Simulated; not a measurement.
TlI (NiAs type), relaxed with r2SCAN, was run under altered settings. All numbers are computed, without spin polarisation but where a row says otherwise.

```yaml
crystal:
  lattice:
    - [4.86490, 0.00000, 0.00000]
    - [-2.43245, 4.21313, 0.00000]
    - [0.00000, 0.00000, 8.55262]
  atoms:
    - { symbol: Tl, position: [0.00000, 0.00000, 0.00000] }
    - { symbol: Tl, position: [0.00000, 0.00000, 0.50000] }
    - { symbol: I, position: [0.33333, 0.66667, 0.25000] }
    - { symbol: I, position: [0.66667, 0.33333, 0.75000] }
```

The base run's other keys:
```yaml
kpoints:
  mp_grid: { grid: [6, 6, 2] }
hamiltonian:
  xc: pbe
scf:
  occupations: { method: fixed }
  n_extra_bands: 5
```

It takes 6 iterations with 3431 plane waves at 420 eV and 14 k points, and leaves a mean stress of +0.50 GPa. The gap over this mesh is 1.740 eV.

Outcomes, with energy and stress as changes against the base:
```csv
setting,outcome,ΔF (meV/atom),Δ mean stress (GPa),gap on the mesh (eV),iterations
basis.ecutwfc: 120,"converged, warned",+157529,+0.40,4.670,10
"kpoints.mp_grid.grid: [5, 5, 5]",converged,-0.2,-0.01,1.741,6
basis.ecutrho_ratio: 2,"converged, warned",-1.8,+0.05,1.741,6
"kpoints.mp_grid.grid: [3, 3, 3]",converged,+1.3,-0.01,1.742,6
"kpoints.mp_grid.shift: [0.5, 0.5, 0.5]","converged, warned",-0.4,-0.01,2.717,6
accuracy: low,converged,0.0,0.00,1.740,6
basis.ecutwfc: 900,converged,-1.2,0.00,1.740,6
scf.max_iter: 5,not converged,–,–,–,5
scf.max_iter: 1,not converged,–,–,–,1
scf.mixing.beta: -0.3,refused,–,–,–,–
hamiltonian.xc: r2scan (cutoff then 500 eV),converged,–,-0.48,2.120,7
hamiltonian.xc: pw91,refused,–,–,–,–
```
A dash marks a value that wasn't obtained or can't be compared. Stress is positive in compression. Its mean hides that meshes of lower symmetry stress the axes unequally.

- basis.ecutwfc: 120. 537 plane waves in place of 3431. The free energy moves by +157529 meV an atom, the mean stress by +0.40 GPa (single components by up to 19.9) and the gap on the mesh by +2.930 eV (to 4.670). The basis is too small: these are errors of the cutoff. Warned: cutoff below recommended.
- basis.ecutrho_ratio: 2. The free energy moves by -1.8 meV an atom, the mean stress by +0.05 GPa and the gap on the mesh by 0.000 eV (to 1.741). A density grid this coarse aliases the density, so the change is an error. Warned: cutoff below recommended.
- kpoints.mp_grid.shift: [0.5, 0.5, 0.5]. The free energy moves by -0.4 meV an atom, the mean stress by -0.01 GPa and the gap on the mesh by +0.977 eV (to 2.717). The mesh breaks the crystal's symmetry, so the stress, and any force that symmetry no longer fixes, lose it too. The gap changes mostly because other points are sampled; a mesh that misses a band edge overestimates it. Warned: symmetry narrowed by mesh.
- scf.max_iter: 5. The calculation stopped without meeting its thresholds. It stopped after 5 iterations; the base needs 6. Nothing that it printed is a property of the solid. Error: did not converge after 5 iterations: dr2 = 3.00e-7 (threshold 1.00e-7), under the density mixer `msr1`, which `scf.mixing.algorithm: auto` chose by the deck's other keys (type `scf.mixing.algorithm: msr1` to keep it) […]
- scf.max_iter: 1. No converged result was reached. It stopped after 1 iteration; the base needs 6. Nothing that it printed is a property of the solid. Error: did not converge after 1 iteration: dr2 = 1.75e-3 (threshold 1.00e-7), under the density mixer `msr1`, which `scf.mixing.algorithm: auto` chose by the deck's other keys (type `scf.mixing.algorithm: msr1` to keep it) […]
- scf.mixing.beta: -0.3. The input is refused before any iteration. Error: invalid value for `scf.mixing.beta`: must be finite and in (0, 1]; got -0.3
- hamiltonian.xc: r2scan. The cutoff follows the functional, from 420 to 500 eV. The mean stress moves by -0.48 GPa and the gap on the mesh by +0.380 eV (to 2.120). It's another functional on the same cell, so totals aren't comparable.
- hamiltonian.xc: pw91. It is rejected at once. Error: YAML parse error: line 14 column 7: hamiltonian.xc: unknown variant `pw91`, expected one of […]

Within 1 meV an atom, 0.1 GPa and 0.005 eV of the base stay: kpoints.mp_grid.grid: [5, 5, 5]; accuracy: low.

Spin-orbit coupling is left out; in compounds of Pb, Bi, Tl or Hg it can lower a gap by up to about 1 eV, split its edges or invert the bands.

Run times: 11 of the runs behind this (inputs of 4 atoms; 2 unconverged or failed) lasted 0.45 to 3.2 s of wall time each (median 1.1 s), on 4 threads (processor not recorded). For example: PBE single point, 1.6 s. Launch command: `dft run input.yaml --threads 4 --pin off --max-ram 3686MiB --backend cpu --events-out ev --progress --plain --runs-dir out`. The program was a development build.
